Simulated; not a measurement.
# A series in volume per atom on MgSe

Band levels at named k points (names of the unstrained cell) at fixed atoms, from the valence top (v1 top filled band, c1 lowest empty), gap the least over mesh, points and any path between them, spin-unpolarised plane waves, DDH-PBE0 mixes 1/eps_inf of exact exchange. The results are calculated, by an electronic-structure code.

Cell of the first row (space group F-43m, No. 216):
```
MgSe
1.0
      0.0000     2.8546     2.8546
      2.8546     0.0000     2.8546
      2.8546     2.8546     0.0000
Mg Se
1 1
Direct
  0.00000 0.00000 0.00000
  0.25000 0.25000 0.25000
```

Settings of every row: periodic directions 3; functional r2SCAN; spin orbit yes; potentials PAW; wave cutoff 500 eV; k mesh 8x8x8; smearing width 0 eV.

Point:
| name | a (fraction of the reciprocal vector) | b (fraction of the reciprocal vector) | c (fraction of the reciprocal vector) |
| --- | --- | --- | --- |
| Gamma | 0 | 0 | 0 |
| X | -0.5 | -0.5 | 0 |
| U | -0.375 | -0.375 | 0.25 |
| K | -0.375 | 0 | 0.375 |
| L | 0 | 0 | 0.5 |
| W | -0.5 | -0.25 | 0.25 |

Limits: semilocal functionals tend to give too small a gap; the cell comes from a prototype or a list of computed structures and needn't be the stable phase.

| row | volume per atom (Å³) | least direct gap (eV) | band gap (eV) |
| --- | --- | --- | --- |
| 1 | 23.261 | 3.811 | 3.639 |
| 2 | 23.996 | ? | ? |
| 3 | 24.746 | 3.5 | 3.5 |
| 4 | 25.511 | 3.353 | 3.353 |
| 5 | 26.292 | 3.212 | 3.212 |
| 6 | 27.089 | 3.075 | 3.075 |
| 7 | 27.901 | 2.943 | 2.943 |
| 8 | 28.73 | 2.815 | 2.815 |
| 9 | 29.575 | 2.692 | 2.692 |

Question: what least direct gap should row 2 give?

Worked fit of least direct gap. Take t = volume per atom − 27, in Å³. The shown rows have t = -3.739, -2.254, -1.489, -0.708, 0.089, 0.901, 1.73, 2.575. Least squares give least direct gap = 3.0887 − 0.16943 × t + 0.006233 × t² eV; a straight line predicts inner rows, each left out in turn, worse (root mean square 0.02 against 0.002 eV). The rows lie off it by 0.002, -0.002, -0.002, 0.000, 0.001, 0.002, 0.001, -0.002. The withheld row has t = -3.004, so the fit gives 3.0887 − 0.16943 × (-3.004) + 0.006233 × (-3.004)² = 3.654 eV.

The calculation gave 3.653 eV. The fit lies 0.001 eV (0.089 % of the column's range) above it, one unit of the last digit.

The other values of row 2: band gap 3.653 eV.

Time and hardware: 9 timed runs behind this (inputs of 2 atoms) took 3.4 to 11 s of wall time each (median 4.5 s), on one NVIDIA H100 GPU, with 2 threads of AMD EPYC 7R13 (Zen 3). The hosts were shared, so the times are rough. The program was a development build.
